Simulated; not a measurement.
**Levels of theory for SiF (chair-type functionalised monolayer)**

All numbers come from an electronic-structure code. Note: simulated data, non-magnetic, for a generated structure that need not be the stable one.

Structure: SiF (chair-type functionalised monolayer), at its r2SCAN minimum. In-plane lattice: a = 3.928 Å, b = 3.928 Å, γ = 120.0°; thickness between the outer nuclei 3.93 Å. Si is surrounded by 1 F at 1.61 Å and 3 Si at 2.38 Å; F is surrounded by 1 Si at 1.61 Å.

```
Si F
1.0
     3.92795    0.00000    0.00000
    -1.96398    3.40171    0.00000
     0.00000    0.00000   31.25120
Si F
2 2
Direct
  0.33333 0.66667 0.33131
  0.66667 0.33333 0.30866
  0.33333 0.66667 0.38282
  0.66667 0.33333 0.25716
```
Periodic in the plane only; c spans the vacuum.

Relaxed lattice by functional, symmetry kept:
```json
{"functional": "PBE", "k mesh": "12×12×1", "a (Å)": "3.967", "thickness (Å)": "3.96"}
{"functional": "r2SCAN", "k mesh": "6×6×1", "a (Å)": "3.928", "thickness (Å)": "3.93"}
{"functional": "PBEsol", "k mesh": "6×6×1", "a (Å)": "3.941", "thickness (Å)": "3.94"}
{"functional": "LDA", "k mesh": "6×6×1", "a (Å)": "3.909", "thickness (Å)": "3.91"}
```

On this one geometry the levels give:
```json
{"level": "LDA", "k mesh": "12×12×1", "gap (eV)": "0.45", "kind": "direct", "edges": "Γ", "least direct gap (eV)": "0.45", "rough cost": "25 core-seconds"}
{"level": "PBE", "k mesh": "12×12×1", "gap (eV)": "0.60", "kind": "direct", "edges": "Γ", "least direct gap (eV)": "0.60", "rough cost": "30 core-seconds"}
{"level": "r2SCAN", "k mesh": "12×12×1", "gap (eV)": "0.83", "kind": "direct", "edges": "Γ", "least direct gap (eV)": "0.83", "rough cost": "60 core-seconds"}
{"level": "HSE06", "k mesh": "6×6×1", "gap (eV)": "1.50", "kind": "direct", "edges": "Γ", "least direct gap (eV)": "1.50", "rough cost": "16 core-minutes"}
{"level": "PBE0", "k mesh": "6×6×1", "gap (eV)": "2.20", "kind": "direct", "edges": "Γ", "least direct gap (eV)": "2.20", "rough cost": "16 core-minutes"}
```
PBE: smearing of 0.02 eV; the others have fixed occupations.
Wave cutoffs: 420 eV, 500 eV (r2SCAN).
Costs come from shared machines and give only the order; PBE's includes the band path. The runs had 4 threads of Intel(R) Xeon(R) Processor @ 2.50GHz (Skylake/Cascade Lake) (shared host).

HSE06 gives a direct gap of 1.50 eV at Γ.

r2SCAN covers 25 % of the step from PBE to HSE06, while HSE06 needs about 16 times r2SCAN's rough cost (on a coarser mesh). Among these functionals the gap stays direct.

For some runs the program warns that the potential is rough where the density is thin, which bears on empty states near the vacuum.
